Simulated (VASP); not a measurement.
# Sn: RPA pressure from two volumes

Sn, Im-3m (no. 229), 1 atom in the cell. PBE, RPA total energies; PAW potentials Sn_d_GW (PBE set).

k mesh of the exchange step: 6 × 6 × 6; Volumes (share of the given one): 0.97, 1.03; Procedure: DFT and exact exchange, then all-in-one ACFDT on the same mesh.

## Input

INCAR.step1:
```
ALGO     = Normal         # electronic algorithm
EDIFF    = 1E-8           # SCF threshold, eV
ENCUT    = 350            # plane-wave cutoff, eV
GGA      = PE             # functional
ISMEAR   = 0              # smearing method
KPAR     = 8            
LASPH    = True           # aspherical terms in the spheres
LCHARG   = False          # write CHGCAR
LREAL    = False          # projectors in reciprocal space
LWAVE    = True           # write WAVECAR
PREC     = Accurate       # precision mode
SIGMA    = 0.05           # smearing width, eV
```

INCAR.step2, as INCAR.step1 but for:
```
- ALGO = Normal
- LWAVE = True
+ AEXX = 1.0
+ AGGAC = 0.0
+ ALDAC = 0.0
+ ALGO = Eigenval
+ LHFCALC = True
+ LWAVE = False
+ NELM = 1
+ PRECFOCK = Fast
```

INCAR.step3, as INCAR.step2 but for:
```
- AEXX = 1.0
- AGGAC = 0.0
- ALDAC = 0.0
- ALGO = Eigenval
- KPAR = 8
- LHFCALC = True
- NELM = 1
+ ALGO = ACFDT
+ NOMEGA = 24
```

KPOINTS:
```
Automatic mesh
0
Gamma
  6 6 6
  0 0 0
```

POSCAR.step1:
```
Sn
1.0
   -1.8755126135      1.8755126135      1.8755126135
    1.8755126135     -1.8755126135      1.8755126135
    1.8755126135      1.8755126135     -1.8755126135
Sn
1
Direct
    0.0000000000      0.0000000000      0.0000000000
```

POSCAR.step4:
```
Sn
1.0
   -1.9134119682      1.9134119682      1.9134119682
    1.9134119682     -1.9134119682      1.9134119682
    1.9134119682      1.9134119682     -1.9134119682
Sn
1
Direct
    0.0000000000      0.0000000000      0.0000000000
```

Commands (each step's output is kept before the next begins):
```
cat potpaw_PBE.64/Sn_d_GW/POTCAR > POTCAR
cp INCAR.step1 INCAR
cp POSCAR.step1 POSCAR
mpirun -np 8 vasp_std > vasp.out
cp INCAR.step2 INCAR
mpirun -np 8 vasp_std > vasp.out
rm WAVECAR CHG
cp INCAR.step3 INCAR
mpirun -np 8 vasp_std > vasp.out
rm WAVECAR CHG
cp INCAR.step1 INCAR
cp POSCAR.step4 POSCAR
mpirun -np 8 vasp_std > vasp.out
cp INCAR.step2 INCAR
mpirun -np 8 vasp_std > vasp.out
rm WAVECAR CHG
cp INCAR.step3 INCAR
mpirun -np 8 vasp_std > vasp.out
```

## Result

- RPA pressure (GPa): -2.1
- Volumes (Å³/atom): 26.389, 28.021
- Energy, smaller less larger volume (meV/atom): -21.7
- Pressure with exact exchange and no correlation (GPa): 3.8
- Pressure from correlation alone (GPa): -5.8
- Pressure in PBE (GPa): 0.7

The pressure is the energy difference between the two volumes (0.97 and 1.03 of the given one) over their difference.

VASP 6.6.1 took 656 s on 8 cores (Intel Xeon 6975P-C (Granite Rapids)), a shared host.
